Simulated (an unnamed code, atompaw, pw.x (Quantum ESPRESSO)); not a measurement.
From atom to crystal: PAW (atompaw) potential for aluminium

```
Element                 : aluminium (Al)
Generator               : atompaw 4.2.0.5
Type                    : PAW
Functional              : PBEsol
Relativity              : scalar-relativistic
Frozen core             : [Ne]
Valence charge          : 3
Reference configuration : 3s2 3p1
Partial waves           : 3s (bound): rc 2.85 bohr; 3s channel at 1.9 Ry: rc 2.85 bohr; 3p (bound): rc 2.85 bohr; 3p channel at 0.35 Ry: rc 2.85 bohr; 3d channel at 0.15 Ry: rc 2.35 bohr
Local potential         : troulliermartins scheme with l = 3 at -0.5 Ry, radius 1.85 bohr
Core correction         : smooth core density matched at 2.05 bohr
Augmentation charge     : sinc compensation charge, radius 2.70 bohr; PAW radius 2.85 bohr; waves and projectors: custom rrkj gramschmidtortho
```

Atomic tests: cutoffs needed: 6 Ry and 8 Ry (the cutoffs (Ry, on a coarse ladder) from which the occupation-weighted sum of valence levels, in a spherical-Bessel basis at the reference potential, stays within 10 and 1 mRy of its value at 400 Ry); ghost test: no extra level below or beside the all-electron valence levels (s, p, d, f tested) (spherical-Bessel basis up to 400 Ry, 20 bohr box); lowest eigenvalue of the overlap operator: 0.61 (s channel).

Crystal test: sc Al in pw.x 7.5, no spin, 12³ k-points, Fermi–Dirac smearing 0.01 Ry, cutoffs 40/400 Ry. The reference is all-electron LAPW (unnamed code) with the same functional, mesh and smearing; V0 and B0 come from Birch–Murnaghan fits to the pressures at five volumes. Errors are pseudo minus all-electron; Δ is the rms difference of the E(V) curves that follow from these fits, minima aligned, over ±6 % about the mean V0. Mesh and smearing are coarse, so the numbers serve the comparison and aren't converged zero-temperature values; the lattice is a test structure that the element need not adopt.

All-electron: a0 = 2.702 Å (V0 = 19.72 Å³/atom), B0 = 59.6 GPa.

Question: How far does the potential miss the all-electron equation of state?

Answer: mean pressure error (GPa): +0.04; a0 (Å): 2.702; a0 error (%): +0.02; B0 error (%): +0.7; Δ (meV/atom): 0.2. The largest radius (2.85 bohr) exceeds half the bond length (2.55 bohr), so the spheres overlap, which is one possible source of error among others.

| V (Å³/atom) | P all-electron (GPa) | P pseudo (GPa) |
| --- | --- | --- |
| 18.674 | 3.64 | 3.71 |
| 19.166 | 1.80 | 1.85 |
| 19.657 | 0.19 | 0.22 |
| 20.148 | -1.23 | -1.21 |
| 20.640 | -2.47 | -2.46 |

Question: At the middle volume, how do free energy and pressure move when the wave cutoff is lowered (ecutrho held at 400 Ry)?

Answer:

| cutoff (Ry) | shift of F (meV/atom) | shift of P (GPa) |
| --- | --- | --- |
| 18 | +1.0 | -0.01 |
| 24 | +0.2 | +0.00 |
| 32 | +0.1 | +0.00 |

The 8 pw.x runs together took about 53 s on one core of a shared server CPU.
